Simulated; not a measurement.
**Ag (diamond type): a single-point run**

The task is a single-point run on Ag (diamond type). The structure is shown as the input types it.

Program: an electronic-structure code. Level of theory: DFT, PBEsol, all-electron LAPW, scalar-relativistic. These are calculated values, not measurements.

2 further runs of the same task are left out: 2 that didn't finish.

### 1 The system as given

The structure is cubic, space group Fd-3m (No. 227). The conventional cell has a = 4.449 Å, b = 4.449 Å, c = 4.449 Å, α = 90.00°, β = 90.00°, γ = 90.00°. Around Ag (site symmetry -43m) lie 4 Ag at 1.93 Å.

Structure file:

```
Ag
1.0
     0.00000    2.22441    2.22441
     2.22441    0.00000    2.22441
     2.22441    2.22441    0.00000
Ag
2
Direct
  0.87500 0.87500 0.87500
  0.12500 0.12500 0.12500
```

### 2 The run

Contents of input.yaml:

```yaml
crystal:
  lattice:
    - [0.0, 2.2244084304, 2.2244084304]
    - [2.2244084304, 0.0, 2.2244084304]
    - [2.2244084304, 2.2244084304, 0.0]
  atoms:
    - { symbol: Ag, position: [-0.125, -0.125, -0.125] }
    - { symbol: Ag, position: [0.125, 0.125, 0.125] }
kpoints:
  mp_grid: { grid: [1, 1, 1] }
  band_path:
    path:
      - [0.0, 0.0, 0.0]
      - [0.5, 0.0, 0.5]
      - [0.625, 0.25, 0.625]
      - [0.375, 0.375, 0.75]
      - [0.0, 0.0, 0.0]
      - [0.5, 0.5, 0.5]
      - [0.5, 0.25, 0.75]
      - [0.5, 0.0, 0.5]
    npoints: 8
scf:
  occupations: { method: fermi_dirac, width: 0.08 }
  max_iter: 50
hamiltonian:
  xc: pbesol
  pseudopotentials: { kind: all_electron, lapw: { basis_error: 0.001 } }
output:
  forces: true
  stress: true
  eigenvalues: true
  populations: true
```

Run with:

```
> dft run input.yaml --threads 1 --pin off --max-ram 2048MiB --backend cpu --events-out ev --progress --plain --runs-dir out
```

Q: Will this input give a usable result? If not, why, and what should change?

The run converged and reported no error. It gives a pressure of 458 GPa, which is large; a structure far from rest gives such values too, whatever the setting.

The suspect setting: kpoints.mp_grid.grid is [1, 1, 1]. The zone is sampled at a single point, which suits only large cells or molecules.

Run again and compare: set kpoints.mp_grid.grid to [13, 13, 13].

Time and hardware: of two timed runs behind this (inputs of 2 atoms), the shorter needed 26 s of wall time and the longer 46 s, on one thread of Arm Neoverse V1. The hosts were shared with other jobs. The program was a development build.
